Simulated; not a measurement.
Formation energy of ThCr2Si2-type ThRh2Ge2

Computed with an electronic-structure code (plane waves, PAW, 420 eV cutoff): PBE, scalar-relativistic, no spin polarisation, Γ-centred 10×10×10 mesh, 0.05 eV Gaussian smearing. The datasets are the program's generated set soft_2.

The start was a prototype's sites filled with these elements; the Crystallography Open Database holds the compound in this structure.

Symmetry: I4/mmm, No. 139, tetragonal system. The conventional cell has a = 4.193 Å, b = 4.193 Å, c = 10.458 Å, α = 90.00°, β = 90.00°, γ = 90.00°. Around Th (site symmetry 4/mmm) lie 8 Ge at 3.23 Å and 8 Rh at 3.35 Å. Rh (site symmetry -4m2) has 4 Ge at 2.49 Å as nearest neighbours. Around Ge (site symmetry 4mm) lie 4 Rh at 2.49 Å and 1 Ge at 2.54 Å. (Shells end 15 % past the nearest neighbour.)

The elements were computed in their standard states with the same datasets, cutoff and functional (metals past bismuth relaxed, though not below 94.5 % of their measured volumes, the rest of the way estimated from pressure and bulk modulus). Total energies depend on the potentials used, so only differences within one code and one set of settings carry meaning.

Energy of the relaxed cell (5 atoms, smearing extrapolated to zero): -34633.735 eV. Elements, in eV/atom: Th -13233.677, Rh -6402.889, Ge -4294.984.

Problem. What is the formation energy?

Solution. [-34633.735 − (1 × -13233.677 + 2 × -6402.889 + 2 × -4294.984)] / 5 = -0.86 eV/atom, or -83 kJ per mole of atoms.

The value is for 0 K, without zero-point energy. A negative value shows stability against the elements alone, not against other compounds or structures.

No spin–orbit coupling, a notable omission for heavy elements.

Wall times with 5 atoms in the input, where recorded: PBE fixed-volume relaxation (7 runs), 20 to 33 s each; PBE single point, 47 s. They ran on 4 threads of Arm Neoverse V1. Launch command: `dft run input.yaml --threads 4 --pin off --max-ram 8192MiB --backend cpu --events-out ev --progress --plain --runs-dir out`. The times give a sense of scale, and aren't a controlled comparison. The hosts were shared, so the times are rough. The program was a development build.
